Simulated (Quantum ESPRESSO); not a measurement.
# TiTe (F-43m) in Quantum ESPRESSO: reference runs

Reference runs on TiTe: the cell as given and a disturbed copy.

Everything below comes from runs of Quantum ESPRESSO 7.5. Logs are shortened: lines on timing, memory, paths and dates and some standing lists are left out, and cuts for length are marked.

## 1. The structure

It takes space group F-43m (No. 216, cubic). Conventional cell: a = 6.621 Å, b = 6.621 Å, c = 6.621 Å, α = 90.00°, β = 90.00°, γ = 90.00°. Ti (site symmetry -43m) is surrounded by 4 Te at 2.87 Å. Te (site symmetry -43m) has 4 Ti at 2.87 Å as nearest neighbours.

The cell comes from a database or a generator and needn't be the stable form of this composition.

## 2. Single point, PBE

The input, pw.in:

```
&CONTROL
  calculation = 'scf'
  prefix = 'pwscf'
  outdir = './tmp'
  pseudo_dir = './pseudo'
  tprnfor = .true.
  tstress = .true.
  disk_io = 'low'
/
&SYSTEM
  ibrav = 0
  nat = 2
  ntyp = 2
  ecutwfc = 55
  ecutrho = 440
  nbnd = 15
  occupations = 'smearing'
  smearing = 'fd'
  degauss = 0.00367493
/
&ELECTRONS
  conv_thr = 4d-10
  electron_maxstep = 120
  mixing_beta = 0.5
/
ATOMIC_SPECIES
Ti    47.8670 ti_pbe_v1.4.uspp.F.UPF
Te   127.6000 Te_pbe_v1.uspp.F.UPF
CELL_PARAMETERS angstrom
   0.0000000000    3.3105989600    3.3105989600
   3.3105989600    0.0000000000    3.3105989600
   3.3105989600    3.3105989600    0.0000000000
ATOMIC_POSITIONS crystal
Ti     0.0000000000    0.0000000000    0.0000000000
Te     0.2500000000    0.2500000000    0.2500000000
K_POINTS automatic
7 7 7 0 0 0
```

The input, pp_density.in:

```
&INPUTPP
  prefix = 'pwscf'
  outdir = './tmp'
  filplot = 'density.dat'
  plot_num = 0
/
&PLOT
  nfile = 1
  filepp(1) = 'density.dat'
  iflag = 3
  output_format = 6
  fileout = 'density.cube'
/
```

The input, pp_potential.in:

```
&INPUTPP
  prefix = 'pwscf'
  outdir = './tmp'
  filplot = 'potential.dat'
  plot_num = 11
/
&PLOT
  nfile = 1
  filepp(1) = 'potential.dat'
  iflag = 3
  output_format = 6
  fileout = 'potential.cube'
/
```

Potentials or basis: SSSP 1.3 efficiency PBE.

The run is started by

```
$ OMP_NUM_THREADS=1 pw.x -in pw.in > pw.out
$ OMP_NUM_THREADS=1 pp.x -in pp_density.in > pp_density.out
$ OMP_NUM_THREADS=1 pp.x -in pp_potential.in > pp_potential.out
```

pw.out:

```text
This program is part of the open-source Quantum ESPRESSO suite
     for quantum simulation of materials; please cite
         "P. Giannozzi et al., J. Phys.:Condens. Matter 21 395502 (2009);
         "P. Giannozzi et al., J. Phys.:Condens. Matter 29 465901 (2017);
         "P. Giannozzi et al., J. Chem. Phys. 152 154105 (2020);
     in publications or presentations arising from this work. More details at

     Message from routine setup:
     using ibrav=0 with symmetry is DISCOURAGED, use correct ibrav instead

     G-vector sticks info
     --------------------
     sticks:   dense  smooth     PW     G-vecs:    dense   smooth      PW
     Sum        2383    1189    349                76393    26933    4285

     Using Slab Decomposition

     bravais-lattice index     =            0
     lattice parameter (alat)  =       8.8475  a.u.
     unit-cell volume          =     489.7183 (a.u.)^3
     number of atoms/cell      =            2
     number of atomic types    =            2
     number of electrons       =        18.00
     number of Kohn-Sham states=           15
     kinetic-energy cutoff     =      55.0000  Ry
     charge density cutoff     =     440.0000  Ry
     scf convergence threshold =      4.0E-10
     mixing beta               =       0.5000
     number of iterations used =            8  plain     mixing
     Exchange-correlation= SLA  PW   PBE  PBE
                           (   1   4   3   4   0   0   0)

     celldm(1)=   8.847497  celldm(2)=   0.000000  celldm(3)=   0.000000
     celldm(4)=   0.000000  celldm(5)=   0.000000  celldm(6)=   0.000000

     crystal axes: (cart. coord. in units of alat)
               a(1) = (   0.000000   0.707107   0.707107 )
               a(2) = (   0.707107   0.000000   0.707107 )
               a(3) = (   0.707107   0.707107   0.000000 )

     reciprocal axes: (cart. coord. in units 2 pi/alat)
               b(1) = ( -0.707107  0.707107  0.707107 )
               b(2) = (  0.707107 -0.707107  0.707107 )
               b(3) = (  0.707107  0.707107 -0.707107 )

     PseudoPot. # 1 for Ti read from file:
     ti_pbe_v1.4.uspp.F.UPF
     Pseudo is Ultrasoft + core correction, Zval = 12.0
     Generated by new atomic code, or converted to UPF format
     Using radial grid of  851 points,  6 beta functions with:
                l(1) =   0
                l(2) =   0
                l(3) =   1
                l(4) =   1
                l(5) =   2
                l(6) =   2
     Q(r) pseudized with  6 coefficients,  rinner =    1.000   1.000   1.000
                                                       1.000   1.000

     PseudoPot. # 2 for Te read from file:
     Te_pbe_v1.uspp.F.UPF
     Pseudo is Ultrasoft + core correction, Zval =  6.0
     Generated by new atomic code, or converted to UPF format
     Using radial grid of  891 points,  5 beta functions with:
                l(1) =   0
                l(2) =   0
                l(3) =   1
                l(4) =   1
                l(5) =   2
     Q(r) pseudized with  6 coefficients,  rinner =    1.800   1.800   1.800
                                                       1.800   1.800

     atomic species   valence    mass     pseudopotential
     Ti               12.00    47.86700     Ti( 1.00)
     Te                6.00   127.60000     Te( 1.00)

     24 Sym. Ops. (no inversion) found

   Cartesian axes

     site n.     atom                  positions (alat units)
         1        Ti     tau(   1) = (   0.0000000   0.0000000   0.0000000  )
         2        Te     tau(   2) = (   0.3535534   0.3535534   0.3535534  )

     number of k points=    20  Fermi-Dirac smearing, width (Ry)=  0.0037
                       cart. coord. in units 2pi/alat
        k(    1) = (   0.0000000   0.0000000   0.0000000), wk =   0.0058309
        k(    2) = (   0.1010153   0.1010153  -0.1010153), wk =   0.0466472
        k(    3) = (   0.2020305   0.2020305  -0.2020305), wk =   0.0466472
        k(    4) = (   0.3030458   0.3030458  -0.3030458), wk =   0.0466472
        k(    5) = (   0.2020305  -0.0000000   0.0000000), wk =   0.0349854
        k(    6) = (   0.3030458   0.1010153  -0.1010153), wk =   0.1399417
[... 12 lines left out ...]
        k(   19) = (  -0.1010153  -0.5050763   0.7071068), wk =   0.1399417
        k(   20) = (   0.0000000  -0.4040610   0.6060915), wk =   0.1399417

     Dense  grid:    76393 G-vectors     FFT dimensions: (  60,  60,  60)

     Smooth grid:    26933 G-vectors     FFT dimensions: (  45,  45,  45)

     Check: negative core charge=   -0.000001

     Initial potential from superposition of free atoms

     starting charge      16.9997, renormalised to      18.0000

     negative rho (up, down):  1.171E-03 0.000E+00
     Starting wfcs are   14 randomized atomic wfcs +    1 random wfcs

     Self-consistent Calculation

     iteration #  1     ecut=    55.00 Ry     beta= 0.50
     Davidson diagonalization with overlap
     ethr =  1.00E-02,  avg # of iterations =  4.5

     negative rho (up, down):  1.034E-03 0.000E+00

     total energy              =    -145.65569762 Ry
     estimated scf accuracy    <       0.19963265 Ry

     iteration #  2     ecut=    55.00 Ry     beta= 0.50
     Davidson diagonalization with overlap
     ethr =  1.11E-03,  avg # of iterations =  3.6

     negative rho (up, down):  4.354E-04 0.000E+00

     total energy              =    -145.65271394 Ry
     estimated scf accuracy    <       0.49671266 Ry

     iteration #  3     ecut=    55.00 Ry     beta= 0.50
     Davidson diagonalization with overlap
     ethr =  1.11E-03,  avg # of iterations =  2.4

     negative rho (up, down):  3.828E-04 0.000E+00

     total energy              =    -145.73827645 Ry
     estimated scf accuracy    <       0.00891791 Ry

     iteration #  4     ecut=    55.00 Ry     beta= 0.50
     Davidson diagonalization with overlap
     ethr =  4.95E-05,  avg # of iterations =  3.8

     negative rho (up, down):  3.531E-04 0.000E+00

     total energy              =    -145.73962134 Ry
     estimated scf accuracy    <       0.00056483 Ry

     iteration #  5     ecut=    55.00 Ry     beta= 0.50
     Davidson diagonalization with overlap
     ethr =  3.14E-06,  avg # of iterations =  4.7

     negative rho (up, down):  3.493E-04 0.000E+00

     total energy              =    -145.73973864 Ry
     estimated scf accuracy    <       0.00008873 Ry
[... 19 lines left out ...]
     iteration #  8     ecut=    55.00 Ry     beta= 0.50
     Davidson diagonalization with overlap
     ethr =  1.36E-09,  avg # of iterations =  4.0

     negative rho (up, down):  3.488E-04 0.000E+00

     total energy              =    -145.73976179 Ry
     estimated scf accuracy    <       0.00000023 Ry

     iteration #  9     ecut=    55.00 Ry     beta= 0.50
     Davidson diagonalization with overlap
     ethr =  1.27E-09,  avg # of iterations =  1.4

     negative rho (up, down):  3.488E-04 0.000E+00

     total energy              =    -145.73976180 Ry
     estimated scf accuracy    <       0.00000003 Ry

     iteration # 10     ecut=    55.00 Ry     beta= 0.50
     Davidson diagonalization with overlap
     ethr =  1.48E-10,  avg # of iterations =  2.7

     negative rho (up, down):  3.488E-04 0.000E+00

     total energy              =    -145.73976181 Ry
     estimated scf accuracy    <          9.5E-10 Ry

     iteration # 11     ecut=    55.00 Ry     beta= 0.50
     Davidson diagonalization with overlap
     ethr =  5.25E-12,  avg # of iterations =  2.2

     negative rho (up, down):  3.487E-04 0.000E+00

     End of self-consistent calculation

          k = 0.0000 0.0000 0.0000 (  3383 PWs)   bands (ev):

   -52.3115 -28.5739 -28.5739 -28.5739  -6.3876   2.5553   2.5553   2.5553
     5.5870   5.5870   6.4292   7.7346   7.7346   7.7346  10.1493

          k = 0.1010 0.1010-0.1010 (  3383 PWs)   bands (ev):

   -52.3115 -28.5748 -28.5740 -28.5740  -6.3148   2.1947   2.5724   2.5724
     5.5610   5.5610   6.7001   7.4827   7.5605   7.5605  10.1437

          k = 0.2020 0.2020-0.2020 (  3386 PWs)   bands (ev):

   -52.3114 -28.5767 -28.5743 -28.5743  -6.1419   1.5459   2.6046   2.6046
     5.5666   5.5666   6.2386   7.1703   7.1703   7.8277  10.5563

          k = 0.3030 0.3030-0.3030 (  3386 PWs)   bands (ev):

   -52.3114 -28.5783 -28.5746 -28.5746  -5.9924   1.1061   2.6234   2.6234
     5.6667   5.6667   5.7383   6.8007   6.8007   8.0259  10.8450

          k = 0.2020-0.0000 0.0000 (  3379 PWs)   bands (ev):

   -52.3115 -28.5748 -28.5742 -28.5742  -6.2905   2.1499   2.5499   2.5499
     5.4452   5.6422   6.8201   7.2740   7.2740   7.8817   9.6303

          k = 0.3030 0.1010-0.1010 (  3384 PWs)   bands (ev):

   -52.3114 -28.5762 -28.5745 -28.5745  -6.1506   1.6879   2.5347   2.5625
     5.3640   5.6852   6.4343   6.9020   7.0268   8.2909   9.7716

          k = 0.4041 0.2020-0.2020 (  3366 PWs)   bands (ev):

   -52.3114 -28.5778 -28.5749 -28.5748  -5.9909   1.2746   2.4476   2.5946
     5.4417   5.7300   5.7804   6.6265   6.7618   8.6127  10.2746

          k =-0.2020-0.4041 0.4041 (  3374 PWs)   bands (ev):

   -52.3114 -28.5783 -28.5752 -28.5747  -5.9391   1.1681   2.3621   2.6283
     5.4872   5.6348   5.7451   6.5017   6.7156   8.6370  10.3331

          k =-0.1010-0.3030 0.3030 (  3381 PWs)   bands (ev):

   -52.3114 -28.5773 -28.5750 -28.5744  -6.0407   1.4136   2.3740   2.6423
     5.4778   5.6747   5.9312   6.5514   7.1203   8.5764  10.4085

          k =-0.0000-0.2020 0.2020 (  3397 PWs)   bands (ev):

   -52.3115 -28.5758 -28.5745 -28.5741  -6.2082   1.8504   2.4803   2.6170
     5.4631   5.6228   6.6520   6.7651   7.5024   8.0124  10.1867

          k = 0.4041-0.0000 0.0000 (  3367 PWs)   bands (ev):

   -52.3114 -28.5768 -28.5749 -28.5749  -6.0603   1.5028   2.5478   2.5478
     5.1585   5.7702   6.5120   6.5534   6.5534   8.2924   9.5370

          k = 0.5051 0.1010-0.1010 (  3386 PWs)   bands (ev):

   -52.3114 -28.5778 -28.5754 -28.5752  -5.9337   1.2958   2.3967   2.5658
     5.1412   5.7948   5.8028   6.3334   6.4733   8.7497   9.8121

          k =-0.1010-0.5051 0.5051 (  3355 PWs)   bands (ev):

   -52.3113 -28.5781 -28.5760 -28.5751  -5.8683   1.3663   2.0016   2.6048
     5.1597   5.6739   5.6741   6.3214   6.4505   9.0876  10.3918

          k = 0.0000-0.4041 0.4041 (  3372 PWs)   bands (ev):

   -52.3113 -28.5777 -28.5760 -28.5748  -5.9181   1.4839   1.9206   2.6409
     5.3596   5.5137   5.8524   6.2487   6.7965   9.2655  10.2501

          k = 0.6061-0.0000 0.0000 (  3382 PWs)   bands (ev):

   -52.3113 -28.5784 -28.5755 -28.5755  -5.8617   1.1174   2.5571   2.5571
     5.0099   5.7056   5.8772   6.1009   6.1009   8.5477   9.5623

          k =-0.0000-0.6061 0.6061 (  3346 PWs)   bands (ev):

   -52.3113 -28.5784 -28.5759 -28.5755  -5.8323   1.1726   2.3161   2.5734
     5.0158   5.5541   5.7899   6.1730   6.1823   8.8177   9.8069

          k = 0.4041 0.2020 0.0000 (  3394 PWs)   bands (ev):

   -52.3114 -28.5772 -28.5753 -28.5747  -6.0161   1.4605   2.3288   2.5978
     5.3114   5.7203   5.9673   6.4200   6.9103   8.9792   9.9323

          k =-0.2020-0.4041 0.6061 (  3361 PWs)   bands (ev):

   -52.3113 -28.5779 -28.5758 -28.5750  -5.9027   1.3662   2.0833   2.5858
     5.2959   5.5250   5.8125   6.2959   6.6628   9.4096  10.0974

          k =-0.1010-0.5051 0.7071 (  3368 PWs)   bands (ev):

   -52.3113 -28.5781 -28.5759 -28.5755  -5.8547   1.2911   2.2090   2.5159
     5.0719   5.5082   5.8441   6.1381   6.4415   9.1623  10.0060

          k = 0.0000-0.4041 0.6061 (  3356 PWs)   bands (ev):

   -52.3113 -28.5780 -28.5763 -28.5754  -5.8411   1.5312   1.8213   2.5206
     5.0617   5.5014   5.8012   6.1711   6.5231   9.6298  10.4581

     the Fermi energy is     5.4966 ev

!    total energy              =    -145.73976181 Ry
     estimated scf accuracy    <          1.4E-10 Ry
     smearing contrib. (-TS)   =      -0.00431494 Ry
     internal energy E=F+TS    =    -145.73544687 Ry

     The total energy is F=E-TS. E is the sum of the following terms:
     one-electron contribution =     -81.68477566 Ry
     hartree contribution      =      43.48470910 Ry
     xc contribution           =     -32.34875109 Ry
     ewald contribution        =     -75.18662922 Ry

     convergence has been achieved in  11 iterations

     negative rho (up, down):  3.487E-04 0.000E+00

     Forces acting on atoms (cartesian axes, Ry/au):

     atom    1 type  1   force =     0.00000000    0.00000000    0.00000000
     atom    2 type  2   force =     0.00000000    0.00000000   -0.00000000

     Total force =     0.000000     Total SCF correction =     0.000000

     Computing stress (Cartesian axis) and pressure

     negative rho (up, down):  3.487E-04 0.000E+00
          total   stress  (Ry/bohr**3)                   (kbar)     P=      -63.01
  -0.00042830   0.00000000  -0.00000000          -63.01        0.00       -0.00
   0.00000000  -0.00042830  -0.00000000            0.00      -63.01       -0.00
   0.00000000  -0.00000000  -0.00042830            0.00       -0.00      -63.01

=------------------------------------------------------------------------------=
   JOB DONE.
=------------------------------------------------------------------------------=
```

Run time: 40 s. Hardware: 1 thread of Arm Neoverse V1, shared host; peak memory 0.31 GiB.

What came out:

| Item | Value |
| --- | --- |
| Free energy | -1982.8905 eV |
| Pressure | -6.3 GPa |
| Band gap on the k mesh | none (metal or under the smearing width) |

Levels at points of the mesh, in eV from the Fermi level:
| k point | band 7 | band 8 | band 9 | band 10 | band 11 | band 12 |
| --- | --- | --- | --- | --- | --- | --- |
| (0.00, 0.00, 0.00) | -2.94 | -2.94 | 0.09 | 0.09 | 0.93 | 2.24 |

## 3. Single point, PBE (atoms moved at random, drawn with an rms of 0.05 Å)

Changes to pw.in since step 2:

```diff
@@ -7,3 +7,3 @@
   tstress = .true.
-  disk_io = 'low'
+  disk_io = 'nowf'
 /
@@ -33,4 +33,4 @@
 ATOMIC_POSITIONS crystal
-Ti     0.0000000000    0.0000000000    0.0000000000
-Te     0.2500000000    0.2500000000    0.2500000000
+Ti     0.0022460000   -0.0002850000    0.0013300000
+Te     0.2433370000    0.2427430000    0.2645590000
 K_POINTS automatic
```

Potentials or basis: SSSP 1.3 efficiency PBE.

The run is started by

```
$ OMP_NUM_THREADS=1 pw.x -in pw.in > pw.out
```

pw.out:

```text
This program is part of the open-source Quantum ESPRESSO suite
     for quantum simulation of materials; please cite
[... 6 lines left out ...]
     --------------------
     sticks:   dense  smooth     PW     G-vecs:    dense   smooth      PW
     Sum        2383    1189    349                76393    26933    4285

     Using Slab Decomposition

     bravais-lattice index     =            0
     lattice parameter (alat)  =       8.8475  a.u.
     unit-cell volume          =     489.7183 (a.u.)^3
     number of atoms/cell      =            2
     number of atomic types    =            2
     number of electrons       =        18.00
     number of Kohn-Sham states=           15
     kinetic-energy cutoff     =      55.0000  Ry
     charge density cutoff     =     440.0000  Ry
     scf convergence threshold =      4.0E-10
     mixing beta               =       0.5000
     number of iterations used =            8  plain     mixing
     Exchange-correlation= SLA  PW   PBE  PBE
                           (   1   4   3   4   0   0   0)

     celldm(1)=   8.847497  celldm(2)=   0.000000  celldm(3)=   0.000000
     celldm(4)=   0.000000  celldm(5)=   0.000000  celldm(6)=   0.000000

     crystal axes: (cart. coord. in units of alat)
               a(1) = (   0.000000   0.707107   0.707107 )
               a(2) = (   0.707107   0.000000   0.707107 )
               a(3) = (   0.707107   0.707107   0.000000 )

     reciprocal axes: (cart. coord. in units 2 pi/alat)
[... 36 lines left out ...]

   Cartesian axes

     site n.     atom                  positions (alat units)
         1        Ti     tau(   1) = (   0.0007389   0.0025286   0.0013866  )
         2        Te     tau(   2) = (   0.3587167   0.3591367   0.3437105  )

     number of k points=   172  Fermi-Dirac smearing, width (Ry)=  0.0037

     Number of k-points >= 100: set verbosity='high' to print them.

     Dense  grid:    76393 G-vectors     FFT dimensions: (  60,  60,  60)

     Smooth grid:    26933 G-vectors     FFT dimensions: (  45,  45,  45)

     Check: negative core charge=   -0.000001

     Initial potential from superposition of free atoms

     starting charge      16.9997, renormalised to      18.0000

     negative rho (up, down):  1.274E-03 0.000E+00
     Starting wfcs are   14 randomized atomic wfcs +    1 random wfcs

     Self-consistent Calculation

     iteration #  1     ecut=    55.00 Ry     beta= 0.50
     Davidson diagonalization with overlap
     ethr =  1.00E-02,  avg # of iterations =  4.4

     negative rho (up, down):  1.155E-03 0.000E+00
[... 85 lines left out ...]
     iteration # 11     ecut=    55.00 Ry     beta= 0.50
     Davidson diagonalization with overlap
     ethr =  3.82E-11,  avg # of iterations =  2.1

     negative rho (up, down):  3.807E-04 0.000E+00

     End of self-consistent calculation

     Number of k-points >= 100: set verbosity='high' to print the bands.

     the Fermi energy is     5.4960 ev

!    total energy              =    -145.73927781 Ry
     estimated scf accuracy    <          1.7E-10 Ry
     smearing contrib. (-TS)   =      -0.00430307 Ry
     internal energy E=F+TS    =    -145.73497474 Ry

     The total energy is F=E-TS. E is the sum of the following terms:
     one-electron contribution =     -81.69833672 Ry
     hartree contribution      =      43.49167758 Ry
     xc contribution           =     -32.34934735 Ry
     ewald contribution        =     -75.17896825 Ry

     convergence has been achieved in  11 iterations

     negative rho (up, down):  3.807E-04 0.000E+00

     Forces acting on atoms (cartesian axes, Ry/au):

     atom    1 type  1   force =     0.00340168    0.00260743   -0.00784302
     atom    2 type  2   force =    -0.00340168   -0.00260743    0.00784302

     Total force =     0.012640     Total SCF correction =     0.000000

     Computing stress (Cartesian axis) and pressure

     negative rho (up, down):  3.807E-04 0.000E+00
          total   stress  (Ry/bohr**3)                   (kbar)     P=      -62.55
  -0.00042458   0.00003795  -0.00001207          -62.46        5.58       -1.78
   0.00003795  -0.00042439  -0.00001608            5.58      -62.43       -2.37
  -0.00001207  -0.00001608  -0.00042659           -1.78       -2.37      -62.75

=------------------------------------------------------------------------------=
   JOB DONE.
=------------------------------------------------------------------------------=
```

It took 3.5 min on 1 thread of Arm Neoverse V1, shared host; peak memory 0.42 GiB.

What came out:

| Property | Result |
| --- | --- |
| Free energy | -1982.8839 eV |
| Pressure | -6.3 GPa |
| Largest force | 0.230 eV/Å |
| Band gap on the k mesh | none (metal or under the smearing width) |

Forces in eV/Å, atoms in the order of the input:
```
Ti   0.087  0.067 -0.202
Te  -0.087 -0.067  0.202
```

The run has no spin-orbit coupling, so splittings on Te are missing.
